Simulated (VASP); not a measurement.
Set up this calculation in VASP 6.6.1, as the native input.

- Task: relaxation of cell and atoms
- Functional: PBE
- Potentials or basis: VASP PAW PBE potentials, release 64 (Ge_d, H)
- Cutoff: 600 eV
- k mesh: 9 × 9 × 1
- Occupations: gaussian, width 0.03 eV
- Spin: no spin polarisation
- Further INCAR settings: ALGO = Normal; EDIFF = 1e-06; IBRION = 2; EDIFFG = -0.01; NSW = 90; ISIF = 3

The structure of GeH lies in POSCAR:

```
GeH
1.0
    3.9192000000      0.0000000000      0.0000000000
   -1.9596000000      3.3941267600      0.0000000000
    0.0000000000      0.0000000000     21.8200000000
Ge H
2 2
Direct
    0.3333333300      0.6666666700      0.5183318100
    0.6666666700      0.3333333300      0.4816681900
    0.3333333300      0.6666666700      0.5875343700
    0.6666666700      0.3333333300      0.4124656300
```

The cell was built by a generator and needn't be a form met in nature.

One way to write it, as run:

INCAR

```
ALGO = Normal ; EDIFF = 1E-6
EDIFFG = -0.01 ; ENCUT = 600
GGA = PE ; IBRION = 2
ISIF = 3 ; ISMEAR = 0
LASPH = T ; LATTICE_CONSTRAINTS = .TRUE. .TRUE. .FALSE.
LCHARG = F ; LREAL = F
LWAVE = F ; NELM = 80
NSW = 90 ; PREC = Accurate
SIGMA = 0.03
```

KPOINTS

```
k-points
0
Gamma
  9 9 1
```

Potentials or basis: VASP PAW PBE potentials, release 64 (Ge_d, H).

The run is started by

```console
$ cat potpaw_PBE.64/Ge_d/POTCAR potpaw_PBE.64/H/POTCAR > POTCAR
$ mpirun -np 1 vasp_std > vasp.out
```

Results of the run:

| Item | Value |
| --- | --- |
| Relaxed volume | 78.15 Å³/atom |
| Relaxed cell | a = 4.067 Å, b = 4.067 Å, c = 21.820 Å, α = 90.00°, β = 90.00°, γ = 120.00° |
| Space group after relaxing (to 0.05 Å) | P-3m1 (No. 164) |
| Energy gained by relaxing | 23.7 meV/atom |
| Ionic steps | 12 |
| Band gap on the k mesh | 1.03 eV, direct |

It took 6.7 min on 1 thread of Intel(R) Xeon(R) 6975P-C (Granite Rapids), on a shared host, peak memory 0.5 GiB.
